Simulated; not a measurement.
# Sr2TaCrO6: one candidate structure, part 2 of 2

Aim: relax Sr2TaCrO6 from this start, K2NaScF6 type (Fm-3m, No. 225), and see where it ends.

DFT PBE, scalar-relativistic, plane waves, PAW. The steps go on from the part before.

## Step 4: Relaxing cell and atoms

Contents of input.yaml:

```yaml
crystal:
  lattice:
    - [0.0, 3.9713461448, 3.9713461448]
    - [3.9713461448, 0.0, 3.9713461448]
    - [3.9713461448, 3.9713461448, 0.0]
  atoms:
    - { symbol: Sr, position: [0.25, 0.25, 0.25] }
    - { symbol: Sr, position: [0.75, 0.75, 0.75] }
    - { symbol: Ta, position: [0.5, 0.5, 0.5] }
    - { symbol: Cr, position: [0.0, 0.0, 0.0], spin: 2.51 }
    - { symbol: O, position: [0.7505027212, 0.2494972788, 0.2494972788] }
    - { symbol: O, position: [0.2494972788, 0.7505027212, 0.2494972788] }
    - { symbol: O, position: [0.2494972788, 0.7505027212, 0.7505027212] }
    - { symbol: O, position: [0.7505027212, 0.2494972788, 0.7505027212] }
    - { symbol: O, position: [0.2494972788, 0.2494972788, 0.7505027212] }
    - { symbol: O, position: [0.7505027212, 0.7505027212, 0.2494972788] }
basis:
  ecutwfc: 420
kpoints:
  mp_grid: { grid: [6, 6, 6] }
hamiltonian:
  xc: pbe
scf:
  occupations: { method: gaussian, width: 0.02 }
output:
  forces: true
  stress: true
  eigenvalues: true
  populations: true
magnetization:
  spin_polarized: true
relax:
  adjacent_minimum: "off"
  f_tol: 0.01
  max_steps: 80
  cell: { stress_tol: 0.05 }
```

On the command line:

```sh
dft run input.yaml --threads 1 --pin off --max-ram 2560MiB --backend cpu --events-out ev --progress --plain --runs-dir out
```

What it wrote:

```text
Warning: RAYON_NUM_THREADS=1 ignored (pool sized by the plan → 1); use --threads N
Engine: dft, aarch64-unknown-linux-gnu
Pseudopotentials: kind: paw
Pseudopotential: Sr, paw, valence charge 10, recommended cutoff 420 eV (normal), Sr.paw
Pseudopotential: Ta, paw, valence charge 13, recommended cutoff 420 eV (normal), Ta.paw
Pseudopotential: Cr, paw, valence charge 14, recommended cutoff 420 eV (normal), Cr.paw
Pseudopotential: O, paw, valence charge 6, recommended cutoff 420 eV (normal), O.paw
Functional definition: PBE
  parameter kappa = 0.804
  parameter beta = 0.06672455060314922
  exchange = pbe_x(kappa = kappa, mu = beta*pi^2/3)
  correlation = pbe_c(beta = beta)
Crystal: 10 atoms, lattice volume = 125.269 Å³
Basis set: ecut = 420 eV, 2445 PW (Γ), exchange–correlation on 80×80×80 points (8 copies of the dense FFT grid, shifted against one another)
Bands: 53, of which v1, the nominal top of the filled ones, is band 42 counted from 1 (41 counted from 0)
Symmetry: 48 space group operations
Space group: Fm-3m (ITA 225), of the structure as read, at distance tolerance 5.0e-5 Å
Magnetic group: BNS 225.116 (UNI 1618), of the structure as read, at distance tolerance 5.0e-5 Å
k-points: 16 of 216
Non-local potential: Sr, projectors of the file, l = 0: 3, l = 1: 2, l = 2: 2
Non-local potential: Ta, projectors of the file, l = 0: 3, l = 1: 2, l = 2: 2, l = 3: 1
Non-local potential: Cr, projectors of the file, l = 0: 3, l = 1: 2, l = 2: 3, l = 3: 1
Non-local potential: O, projectors of the file, l = 0: 2, l = 1: 2, l = 2: 1
PAW form: soft (Blöchl's): semilocal exchange-correlation on the pseudo side does not see the compensation charge
PAW one-centre angular grid: Sr, 110 points (default); XC on 64 Gauss nodes
PAW one-centre angular grid: Ta, 590 points (default); XC on 64 Gauss nodes
PAW one-centre angular grid: Cr, 590 points (default); XC on 64 Gauss nodes
PAW one-centre angular grid: O, 110 points (default); XC on 64 Gauss nodes
Initial density: superposition of atomic densities (chi_scale 0.1, normalization cell, long waves kept (reshape's long-wave potential 0.00 eV rms))
Starting moments: Σ|m| = 2.51 μB on 1 of 10 sites
Initial wavefunctions: pseudopotential atomic-orbital guess
Functional: x = pbe(κ = 0.804, μ = 0.2195149727645171), c = pbe(β = 0.06672455060314922)
SCF iter   1: F=—  HF=-23816.952566 eV  |F-HF|=—  |Δ(HF+E_count)|=         —  Δρ=3.69e-2 (↑3.20e-2 ↓3.69e-2)  dr2=3.98e0  dr2_m=4.25e-1  M=2.950 μB ∫|m|=3.031 μB  β_m=0.30  ethr=3.10e-3  ⟨swp⟩=10.9  Hψ=8152  notcnv=0  defer=1
Mixer restart at iter 1: flushing history
preconditioner: auto → Kerker (q_TF=auto, 2.547 Å⁻¹)  [metal: Δε(μ)=0.010 eV  Ē_g=13.189 eV  σ=0.020 eV  W_gap=0.28  n_scr=26 (ndim 8)  ℏωp=26.3 eV  f_vac=0.000  D(μ)=2.80/eV (n_scr^D=14)]
spin=Collinear: Kerker preconditioning applied to the charge; magnetization (m = ρ↑ − ρ↓) channel mixes plain (no charge-response kernel on spin).
SCF iter   2: F=—  HF=-23816.714620 eV  |F-HF|=—  |Δ(HF+E_count)|=   2.38e-1  Δρ=2.75e-2 (↑2.53e-2 ↓2.75e-2)  dr2=2.29e0  dr2_m=3.02e-1  M=3.000 μB ∫|m|=3.074 μB  β_m=0.65  ethr=3.10e-3  ⟨swp⟩=2.2  Hψ=2184  notcnv=0  defer=156
preconditioner: auto → Resta (q_TF=auto, 2.547 Å⁻¹)  ε∞=5.0  [insulator: Δε(μ)=0.203 eV  Ē_g=13.142 eV  σ=0.020 eV  W_gap=1.00  n_scr=26 (ndim 8)  ℏωp=26.3 eV  f_vac=0.000  D(μ)=0.00/eV (n_scr^D=0)  ε∞_Penn≈5.0]
spin=Collinear: Resta preconditioning applied to the charge; magnetization (m = ρ↑ − ρ↓) channel mixes plain (no charge-response kernel on spin).
SCF iter   3: F=—  HF=-23816.295748 eV  |F-HF|=—  |Δ(HF+E_count)|=   4.19e-1  Δρ=6.54e-3 (↑6.54e-3 ↓6.02e-3)  dr2=2.61e-1  dr2_m=1.06e-3  M=3.000 μB ∫|m|=3.120 μB  β_m=0.62  ethr=2.75e-3  ⟨swp⟩=2.8  Hψ=3033  notcnv=0  defer=169
SCF iter   4: F=—  HF=-23816.242651 eV  |F-HF|=—  |Δ(HF+E_count)|=         —  Δρ=3.46e-3 (↑3.46e-3 ↓2.77e-3)  dr2=3.12e-2  dr2_m=1.11e-3  M=3.000 μB ∫|m|=3.138 μB  β_m=0.62  ethr=3.15e-4  ⟨swp⟩=3.3  Hψ=3526  notcnv=0  defer=167
Mixer restart at iter 4: flushing history
SCF iter   5: F=—  HF=-23816.256190 eV  |F-HF|=—  |Δ(HF+E_count)|=   1.35e-2  Δρ=1.54e-3 (↑1.54e-3 ↓1.49e-3)  dr2=7.87e-3  dr2_m=2.46e-4  M=3.000 μB ∫|m|=3.140 μB  β_m=0.79  ethr=3.75e-5  ⟨swp⟩=2.7  Hψ=3234  notcnv=0  defer=167
SCF iter   6: F=—  HF=-23816.261034 eV  |F-HF|=—  |Δ(HF+E_count)|=   4.84e-3  Δρ=1.31e-3 (↑1.31e-3 ↓1.08e-3)  dr2=6.21e-3  dr2_m=4.86e-5  M=3.000 μB ∫|m|=3.144 μB  β_m=0.69  ethr=9.48e-6  ⟨swp⟩=2.2  Hψ=2910  notcnv=0  defer=167
SCF iter   7: F=—  HF=-23816.260644 eV  |F-HF|=—  |Δ(HF+E_count)|=   3.90e-4  Δρ=2.57e-4 (↑2.57e-4 ↓1.59e-4)  dr2=1.16e-4  dr2_m=8.95e-6  M=3.000 μB ∫|m|=3.144 μB  β_m=0.81  ethr=7.48e-6  ⟨swp⟩=2.4  Hψ=3173  notcnv=0  defer=167
SCF iter   8: F=—  HF=-23816.260737 eV  |F-HF|=—  |Δ(HF+E_count)|=   9.34e-5  Δρ=9.64e-5 (↑9.64e-5 ↓7.08e-5)  dr2=2.80e-5  dr2_m=3.92e-7  M=3.000 μB ∫|m|=3.144 μB  β_m=0.90  ethr=1.40e-7  ⟨swp⟩=2.0  Hψ=3241  notcnv=0  defer=167
SCF iter   9: F=—  HF=-23816.260905 eV  |F-HF|=—  |Δ(HF+E_count)|=   1.68e-4  Δρ=1.68e-5 (↑1.68e-5 ↓1.38e-5)  dr2=8.68e-7  dr2_m=2.98e-8  M=3.000 μB ∫|m|=3.144 μB  β_m=0.91  ethr=3.37e-8  ⟨swp⟩=2.0  Hψ=2890  notcnv=0  defer=167
SCF iter  10: F=—  HF=-23816.260906 eV  |F-HF|=—  |Δ(HF+E_count)|=   5.79e-7  Δρ=9.07e-6 (↑9.07e-6 ↓7.41e-6)  dr2=2.87e-7  dr2_m=5.01e-9  M=3.000 μB ∫|m|=3.144 μB  β_m=0.81  ethr=1.05e-9  ⟨swp⟩=2.0  Hψ=2960  notcnv=0  defer=167
SCF iter  11: F=—  HF=-23816.260906 eV  |F-HF|=—  |Δ(HF+E_count)|=   1.84e-8  Δρ=6.17e-6 (↑6.17e-6 ↓3.54e-6)  dr2=1.38e-7  dr2_m=2.65e-9  M=3.000 μB ∫|m|=3.144 μB  β_m=0.87  ethr=3.46e-10  ⟨swp⟩=2.0  Hψ=3010  notcnv=0  defer=167
SCF iter  12: F=-23816.260906 eV  HF=-23816.260906 eV  |F-HF|=1.38e-9  |Δ(HF+E_count)|=  5.75e-10  Δρ=6.50e-7 (↑6.50e-7 ↓5.82e-7)  dr2=2.42e-9  dr2_m=2.23e-11  M=3.000 μB ∫|m|=3.144 μB  ethr=1.20e-10  ⟨swp⟩=13.8  Hψ=7080  notcnv=0
SCF 1 converged in 12 iterations: F = -23816.260906 eV  dr2 = 2.42e-9
relax step   1: F+E_penalty+E_count = -23816.26090556 eV  Δ(F+E_penalty+E_count) = +0.000e0 eV  max|allowed force component| = 1.110e-3 eV/Å  Δτ_max = 0.0000 Å  P = +0.038 GPa  Ω = 125.269 Å³  (12 SCF iters, dr2 threshold 1.00e-7 eV, accepted)
Initial density: handed on by an earlier stage of this run
Starting moments: Σ|m| = 2.51 μB on 1 of 10 sites; this step starts from the density that it was given
Initial wavefunctions: pseudopotential atomic-orbital guess (no wavefunctions were taken with the density)
iter 1 solved again at ethr=1.39e-6 eV; its pass at ethr=3.10e-3 eV (dr2=1.15e-3 eV) is discarded
SCF iter   1: F=—  HF=-23816.260911 eV  |F-HF|=—  |Δ(HF+E_count)|=         —  Δρ=1.21e-6 (↑1.21e-6 ↓1.12e-6)  dr2=4.12e-9  dr2_m=3.76e-11  M=3.000 μB ∫|m|=3.144 μB  β_m=0.65  ethr=1.39e-6  ⟨swp⟩=3.7  Hψ=12487  notcnv=0
eigensolver tolerance schedule: the retry pair's looser diagonalisation over-reported the residual by 279324.95 of it (diagonalisation noise at an unbounded share of the residual, at the tolerance the schedule requests for it); recorded, not acted on — ethr = c·dr2/N_el stays at c = 1.0e-1
preconditioner: auto → Resta (q_TF=auto, 2.547 Å⁻¹)  ε∞=5.0  [insulator: Δε(μ)=0.948 eV  Ē_g=13.103 eV  σ=0.020 eV  W_gap=1.00  n_scr=26 (ndim 8)  ℏωp=26.3 eV  f_vac=0.001  D(μ)=0.00/eV (n_scr^D=0)  ε∞_Penn≈5.0]
spin=Collinear: Resta preconditioning applied to the charge; magnetization (m = ρ↑ − ρ↓) channel mixes plain (no charge-response kernel on spin).
SCF iter   2: F=—  HF=-23816.260906 eV  |F-HF|=—  |Δ(HF+E_count)|=   5.03e-6  Δρ=1.00e-6 (↑1.00e-6 ↓9.36e-7)  dr2=4.91e-9  dr2_m=2.27e-11  M=3.000 μB ∫|m|=3.144 μB  β_m=0.30  ethr=4.97e-12  ⟨swp⟩=5.1  Hψ=5995  notcnv=0
SCF iter   3: F=—  HF=-23816.260906 eV  |F-HF|=—  |Δ(HF+E_count)|=  9.28e-10  Δρ=5.89e-7 (↑5.89e-7 ↓5.64e-7)  dr2=2.35e-9  dr2_m=8.80e-12  M=3.000 μB ∫|m|=3.144 μB  β_m=0.65  ethr=4.97e-12  ⟨swp⟩=2.1  Hψ=2304  notcnv=0
SCF iter   4: F=—  HF=-23816.260906 eV  |F-HF|=—  |Δ(HF+E_count)|=  8.73e-11  Δρ=2.80e-7 (↑2.80e-7 ↓2.76e-7)  dr2=6.32e-10  dr2_m=9.76e-13  M=3.000 μB ∫|m|=3.144 μB  β_m=0.82  ethr=2.83e-12  ⟨swp⟩=2.1  Hψ=2183  notcnv=0
SCF iter   5: F=—  HF=-23816.260906 eV  |F-HF|=—  |Δ(HF+E_count)|=  4.07e-10  Δρ=3.72e-7 (↑3.72e-7 ↓3.47e-7)  dr2=4.85e-10  dr2_m=2.56e-12  M=3.000 μB ∫|m|=3.144 μB  β_m=0.83  ethr=1.00e-12  ⟨swp⟩=2.0  Hψ=2704  notcnv=0
SCF iter   6: F=—  HF=-23816.260906 eV  |F-HF|=—  |Δ(HF+E_count)|=  4.37e-11  Δρ=2.08e-7 (↑2.08e-7 ↓1.87e-7)  dr2=1.75e-10  dr2_m=8.31e-13  M=3.000 μB ∫|m|=3.144 μB  β_m=0.92  ethr=1.00e-12  ⟨swp⟩=1.0  Hψ=1696  notcnv=0
SCF iter   7: F=-23816.260906 eV  HF=-23816.260906 eV  |F-HF|=6.91e-11  |Δ(HF+E_count)|=    0.00e0  Δρ=1.28e-7 (↑1.28e-7 ↓1.15e-7)  dr2=8.34e-11  dr2_m=2.68e-13  M=3.000 μB ∫|m|=3.144 μB  ethr=1.00e-12  ⟨swp⟩=4.3  Hψ=5498  notcnv=0
SCF 2 converged in 7 iterations: F = -23816.260906 eV  dr2 = 8.34e-11
relax step   2: F+E_penalty+E_count = -23816.26090556 eV  Δ(F+E_penalty+E_count) = -8.113e-10 eV  max|allowed force component| = 1.108e-3 eV/Å  Δτ_max = 0.0000 Å  P = +0.038 GPa  Ω = 125.269 Å³  stress off target by 3.81e-2 GPa  SCF on the basis re-selected at this cell (its energy is not comparable with the rows above)  (7 SCF iters)
basis re-selected at this cell: Δ(F+E_penalty+E_count) = -8.113e-10 eV, ΔP = +0.000 GPa vs the last step (what re-selecting the basis moved, of the pressure what is left beyond the Pulay correction that the steps carried, after the strain that the cell walked since its last selection, with what the two solves' SCF thresholds leave and, on support functions, any second-order correction that the steps lacked; it is no measure of the basis error at this ecutwfc). This SCF's stress stands 3.81e-2 GPa from its target on what of the cell is left free (relax.cell.stress_tol is 5.00e-2 GPa) and its largest allowed force component is 1.11e-3 eV/Å (relax.f_tol is 1.00e-2 eV/Å): within both
SCF converged after 7 iterations
Magnetization: 3.0000 μB (43.0000 up, 40.0000 down)
Absolute magnetization: 3.1541 μB (∫|ρ↑−ρ↓|, with the PAW one-centre terms)
Spin contamination: 0.0152 ħ² per cell (⟨S²⟩ above its minimum at these occupations)
Per-site moments (μB) at R_I (Å): [(0.003332625114114439, 1.1583695591494072), (0.0033326251141144393, 1.1583695591494072), (0.027165288419644485, 0.8207372382821115), (2.284043876872263, 0.8174430464478885), (0.016700487233242543, 0.8174430464478886), (0.01670048723324252, 0.8174430464478886), (0.016700487233242585, 0.8174430464478886), (0.016700487233242557, 0.8174430464478886), (0.016700487233242668, 0.8174430464478885), (0.016700487233242654, 0.8174430464478886)]
Free energy (F): -23816.260906 eV
Harris-Foulkes:  -23816.260906 eV  (|F-HF|=6.91e-11)
Internal energy: -23816.260906 eV  (E = F + TS)
E sigma→0 (E₀):  -23816.260906 eV
Fermi energy:    12.243730 eV
--- Per-component energies (eV) ---
  E_band       = -483.679218
  E_kinetic    = 2249.058747
  E_local      = -5572.047757  (includes V_loc(G=0)·N_el)
  E_nonlocal   = 785.614372
  E_hartree    = 1987.520605
  E_xc         = -1150.181643
  E_vxc        = -1274.746598  (∫ρ·V_xc dr)
  E_paw        = -15929.590993  (= ΣΔE_a)
  E_vpaw       = -646.614796  (= ΣTr[D̂ρ^β])
  E_aug_tail   = 0.015003  (compensation charges beyond the density's cutoff)
  E_ewald      = -6186.649239
  E_smearing   = -0.000000  (= −TS)
  E_closure    = 0.000000  (closes the sum)
  Σ components = -23816.260906   (vs F -23816.260906, Δ=0.00e0)
--- Forces (eV/Å), atoms counted from 1 ---
  atom   1  Sr    -0.00000000     0.00000000    -0.00000000
  atom   2  Sr    -0.00000000    -0.00000000     0.00000000
  atom   3  Ta     0.00000000    -0.00000000    -0.00000000
  atom   4  Cr    -0.00000000     0.00000000    -0.00000000
  atom   5  O      0.00110793     0.00000000    -0.00000000
  atom   6  O     -0.00000000     0.00110793    -0.00000000
  atom   7  O     -0.00110793    -0.00000000     0.00000000
  atom   8  O      0.00000000    -0.00110793     0.00000000
  atom   9  O      0.00000000    -0.00000000     0.00110793
  atom  10  O      0.00000000     0.00000000    -0.00110793
  max |Σ_I F_I| component: 6.22e-18 eV/Å
--- Stress (GPa, compression-positive) ---
        0.038085      -0.000000       0.000000
        0.000000       0.038085      -0.000000
        0.000000       0.000000       0.038085
  P = ⅓ Tr σ = 0.0381 GPa (0.381 kbar)
--- Band table (eV; the first three rows and the last of 32) ---
  k-point 0 ↑: bands = ["-61.2100", "-57.2122", "-32.5552", "-32.5552", "-32.5552", "-23.8413", "-23.8413", "-23.8413", "-22.7840", "-22.7356", "-7.4704", "-6.5114", "-6.5114", "-6.0218", "-6.0218", "-6.0218", "-4.9935", "-4.9935", "-4.9935", "-4.7678", "-4.7678", "-4.7678", "4.7411", "5.5321", "5.5321", "6.0820", "6.0820", "6.0820", "7.2098", "7.2098", "7.2098", "8.8774", "8.8774", "8.8774", "9.5555", "9.5555", "9.5555", "9.9852", "9.9852", "9.9852", "10.5796", "10.5796", "10.5796", "13.4667", "13.4667", "14.6605", "14.6605", "14.6605", "15.4230", "15.4230", "15.6562", "16.7610", "16.7610"]
  k-point 1 ↑: bands = ["-61.2100", "-57.2122", "-32.5553", "-32.5552", "-32.5552", "-23.8428", "-23.8414", "-23.8414", "-22.7789", "-22.7385", "-7.4502", "-6.5399", "-6.5399", "-6.2585", "-6.0521", "-6.0521", "-4.9287", "-4.9287", "-4.8051", "-4.7474", "-4.7474", "-4.6868", "4.9464", "5.6279", "5.6279", "6.0242", "6.1561", "6.1561", "6.9712", "7.1724", "7.1724", "8.4457", "8.4457", "8.9436", "9.0094", "9.3211", "9.3211", "9.8014", "9.8014", "9.9024", "10.8270", "10.8919", "10.8919", "13.7549", "13.7549", "14.6105", "14.6392", "14.6392", "15.7582", "15.7582", "16.1036", "17.0555", "17.0582"]
  k-point 2 ↑: bands = ["-61.2100", "-57.2122", "-32.5553", "-32.5552", "-32.5552", "-23.8458", "-23.8415", "-23.8415", "-22.7674", "-22.7455", "-7.3619", "-6.6689", "-6.5947", "-6.5947", "-6.1028", "-6.1028", "-4.8069", "-4.8069", "-4.7105", "-4.7105", "-4.5423", "-4.5168", "5.3797", "5.8603", "5.8603", "6.1254", "6.4009", "6.4009", "6.4529", "7.0413", "7.0413", "7.6716", "7.6716", "7.9720", "9.0356", "9.0356", "9.1294", "9.4080", "9.4080", "9.6857", "11.1674", "11.2860", "11.2860", "14.3034", "14.3034", "14.5280", "14.5611", "14.5611", "16.5888", "16.5888", "16.9252", "17.4932", "17.6214"]
  k-point 15 ↓: bands = ["-58.3722", "-57.1857", "-29.7835", "-29.7834", "-29.7834", "-23.8076", "-23.8041", "-23.8025", "-22.7534", "-22.7500", "-7.4180", "-7.0559", "-6.4902", "-6.3269", "-6.2306", "-6.1275", "-4.7159", "-4.6917", "-4.6309", "-4.4713", "-4.3982", "-4.3317", "5.0687", "5.6533", "5.7613", "5.8825", "6.4809", "7.0666", "7.1389", "7.3347", "7.4373", "7.9698", "8.0436", "8.3691", "8.4636", "8.5305", "8.8017", "8.9390", "9.0580", "9.7527", "13.4645", "14.2844", "14.5020", "14.9424", "15.0492", "15.2203", "15.2257", "15.2433", "17.4804", "17.6892", "17.8600", "17.9670", "18.2527"]
--- Relaxed structure (1 steps of the walk, 1 accepted, 1 SCFs on fresh bases) ---
  F+E_penalty+E_count = -23816.26090556 eV   max|allowed force component| = 1.108e-3 eV/Å   (the final SCF, on the basis selected at the relaxed cell)
  cell:  # Å, volume = 125.2689 Å³
    - [0.0, 3.9713461448, 3.9713461448]
    - [3.9713461448, 0.0, 3.9713461448]
    - [3.9713461448, 3.9713461448, 0.0]
  atoms:
    - { symbol: Sr, position: [0.25, 0.25, 0.25] }
    - { symbol: Sr, position: [0.75, 0.75, 0.75] }
    - { symbol: Ta, position: [0.5, 0.5, 0.5] }
    - { symbol: Cr, position: [0.0, 0.0, 0.0] }
    - { symbol: O, position: [0.7505027212, 0.2494972788, 0.24949727880000006] }
    - { symbol: O, position: [0.2494972788, 0.7505027212, 0.24949727880000006] }
    - { symbol: O, position: [0.24949727880000006, 0.7505027212, 0.7505027212] }
    - { symbol: O, position: [0.7505027212, 0.24949727880000006, 0.7505027212] }
    - { symbol: O, position: [0.2494972788, 0.2494972788, 0.7505027212] }
    - { symbol: O, position: [0.7505027212, 0.7505027212, 0.24949727880000006] }
--- Löwdin populations: 10 sites ---
  site symbol       q [e]    m [muB]
     0     Sr      8.2630     0.0082
     1     Sr      8.2630     0.0082
     2     Ta     11.5701     0.0958
     3     Cr     12.8571     2.6722
     4      O      6.8901     0.0254
     5      O      6.8901     0.0254
     6      O      6.8901     0.0254
     7      O      6.8901     0.0254
     8      O      6.8901     0.0254
     9      O      6.8901     0.0254
  spilling = 0.008509 (of n_electrons = 83.000000)
```

It took 49 s on 1 thread of Arm Neoverse V1, shared host; peak memory 0.54 GiB.

The steps of the relaxation:

| step | E - E(step 1) (eV/cell) | largest force component (eV/Å) | pressure (GPa) | volume (Å³) |
| --- | --- | --- | --- | --- |
| 1 | 0.0000 | 0.0011 | 0.04 | 125.27 |
| 2 | 0.0000 | 0.0011 | 0.04 | 125.27 |

Step 1 is the start. Step 2 repeats the geometry before it on a plane-wave basis chosen anew for that cell, so its energy need not be comparable with the rows above.

Lengths and angles in the start's conventional setting:

|  | before | after | change |
| --- | --- | --- | --- |
| a (Å) | 7.943 | 7.943 | 0.0 % |
| b (Å) | 7.943 | 7.943 | 0.0 % |
| c (Å) | 7.943 | 7.943 | 0.0 % |
| volume (Å³/atom) | 12.53 | 12.53 | 0.0 % |
| shortest distance (Å) | 1.982 | 1.982 | 0.0 % |
| space group (0.01 Å) | Fm-3m | Fm-3m | same |

The run keeps the 48 symmetry operations of the start, so it could not have lowered the symmetry.

By site:

```
atom  moment in the atom's sphere (μB)  Löwdin electrons
 Sr1                              0.00              8.26
 Sr2                              0.00              8.26
 Ta3                              0.03             11.57
 Cr4                              2.28             12.86
  O5                              0.02              6.89
  O6                              0.02              6.89
  O7                              0.02              6.89
  O8                              0.02              6.89
  O9                              0.02              6.89
 O10                              0.02              6.89
```

The Löwdin counts miss 0.71 of the 83 electrons, which the atomic orbitals do not span, so they are no charges.

## Step 5: Results

This closing draws on all 2 parts. Changes of volume or cell count from the first structure of part 1.

Formation energies count from the elements, computed with the same settings in runs not shown here.

```
                          quantity                                                                      value
               cell (conventional)  a = 7.943 Å, b = 7.943 Å, c = 7.943 Å, α = 90.00°, β = 90.00°, γ = 90.00°
                       space group                                                            Fm-3m (No. 225)
                            volume                                                              12.53 Å³/atom
                   gap on the mesh                                                                    0.95 eV
formation energy from the elements                                                             -2.801 eV/atom
                    largest moment                                                                    2.28 μB
```

**Reading.** The space group stayed Fm-3m, and from the first guess the volume went from 11.75 to 12.53 Å³/atom. With -2.80 eV/atom it lies under the elements, which doesn't yet make it stable against other compounds of them. Spin-orbit coupling is left out, which matters for the bands of Ta.

The gaps are Kohn-Sham values of a semilocal functional, not quasiparticle or optical gaps. Such gaps usually fall short of the measured ones.
